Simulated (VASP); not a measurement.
Here is a VASP 6.6.1 calculation.

File INCAR:

```
SYSTEM = WN2
PREC     = Accurate       ! precision mode
ENCUT    = 520            ! plane-wave cutoff, eV
EDIFF    = 1E-8           ! SCF threshold, eV
ISMEAR   = -1             ! smearing method
SIGMA    = 0.05           ! smearing width, eV
LREAL    = .False.        ! projectors in reciprocal space
LASPH    = .True.         ! aspherical terms in the spheres
NELM     = 80             ! most SCF steps
ALGO     = Fast           ! electronic algorithm
ISIF     = 2              ! what is computed and relaxed
LWAVE    = .False.        ! write WAVECAR
LCHARG   = .False.        ! write CHGCAR
GGA      = PE             ! functional
LEFG     = .True.       
NBANDS   = 19             ! bands
```

KPOINTS

```
Automatic mesh
0
Gamma
  12 12 12
  0 0 0
```

File POSCAR:

```
WN2
1.0
    0.0000000000      2.4647572070      2.4647572070
    2.4647572070      0.0000000000      2.4647572070
    2.4647572070      2.4647572070      0.0000000000
W N
1 2
Direct
    0.0000000000      0.0000000000      0.0000000000
    0.2500000000      0.2500000000      0.2500000000
    0.7500000000      0.7500000000      0.7500000000
```

Potentials or basis: VASP PAW PBE potentials, release 64 (W_sv, N).

Launch:

```console
$ cat potpaw_PBE.64/W_sv/POTCAR potpaw_PBE.64/N/POTCAR > POTCAR
$ mpirun -np 1 vasp_std > vasp.out
```

Problem. Predict the band gap on the k mesh.

Solution. None (metal or under the smearing width).

Problem. Estimate the pressure.

Solution. 1.3 GPa.

Electric field gradients, principal values (V/Å²):
| atom | Vxx | Vyy | Vzz |
| --- | --- | --- | --- |
| 1 W | 0.000 | 0.000 | 0.000 |
| 2 N | 0.001 | 0.001 | -0.002 |
| 3 N | 0.001 | 0.001 | -0.002 |

Spin-orbit coupling is left out, which matters for the levels of W.

Cost: the VASP run behind this (3 atoms in its input) took 45 s of wall time on one MPI rank of Intel Xeon Platinum 8488C (Sapphire Rapids). The host was shared with other jobs, which can slow a run.
